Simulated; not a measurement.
Level of theory: DFT PBE, scalar-relativistic, plane waves, PAW. All cells share a 420 eV cutoff and Γ-centred k meshes spaced about 0.3 Å⁻¹ or finer (0.25 for metals, 2π included). No spin polarisation in the final relaxations.

All energies are static (0 K, no zero-point motion). All come from trial cells, and lower structures may exist.

Question: Order these relaxed structures of SnC₂ by energy, lowest first, with the energy over the lowest of them.
1.

```
Sn C
1.0
     4.32661    0.00000    0.00000
     0.00000    5.44350    0.00000
     0.00000    0.00000    3.44022
Sn C
2 4
Direct
  0.00000 0.00000 0.00000
  0.50000 0.50000 0.50000
  0.11993 0.42448 0.00000
  0.88007 0.57552 0.00000
  0.61993 0.07552 0.50000
  0.38007 0.92448 0.50000
```

2.

```
Sn C
1.0
     4.29247    0.00000    0.00000
    -2.14623    3.71739    0.00000
     0.00000    0.00000   11.42918
Sn C
3 6
Cartesian
  0.0000 0.0000 5.7146
  0.0000 2.4783 4.1256
  2.1462 1.2391 7.3036
  2.8616 0.0000 0.0000
  -0.7154 1.2392 0.0000
  0.7154 1.2392 0.0000
  1.4308 2.4782 0.0000
  1.4309 0.0000 0.0000
  -1.4308 2.4782 0.0000
```

3.

```
Sn C
1.0
     1.73753    1.00316    3.91679
    -1.73753    1.00316    3.91679
     0.00000   -2.00632    3.91679
Sn C
1 2
Direct
  0.50000 0.50000 0.50000
  0.05631 0.05631 0.05631
  0.94369 0.94369 0.94369
```

Answer: 2 (0 meV/atom), 3 (872 meV/atom), 1 (900 meV/atom). Forms: 2 P-3m1; 3 R-3m; 1 marcasite type, Pnnm. Counting C atoms around Sn (those within 1.25 times the shortest such distance or 1.15 times the sum of covalent radii; a plus sign parts nearer from farther groups; the shortest distance is added where it is long for a bond; a slash parts the counts of unlike sites): cell 2 has Sn 6+6 from 4.4 Å/48 from 5.9 Å; cell 3 has Sn 6; cell 1 has Sn 6. Cell 2 holds C–C nets (shortest 1.43 Å); cell 3 holds C–C pairs (shortest 1.32 Å); cell 1 holds C–C pairs (shortest 1.32 Å). Even the lowest lies +0.13 eV/atom against the elements.

No dispersion correction is applied, so the spacing and binding between layers, chains or molecules are poorly described (P-3m1), and this can change margins and order among such cells. The P-3m1 cell has imaginary phonons, to 50i cm⁻¹ on its k mesh, which in a cell without a gap can be an artefact. Without a clear test, and held by symmetry: R-3m and Pnnm. Some types were kept out of the candidates beforehand, so the set may lack a known form.

Timing: 6 of the runs behind this (PBE cell relaxation; inputs of 3 to 9 atoms) took 15 to 93 s of wall time each (median 33 s), on one thread of Intel Xeon Platinum 8259CL (Skylake/Cascade Lake). Launch command: `dft run input.yaml --threads 1 --pin off --max-ram 2560MiB --backend cpu --events-out ev --progress --plain --runs-dir out`. The hosts were shared, so the times are rough. The program was a development build.
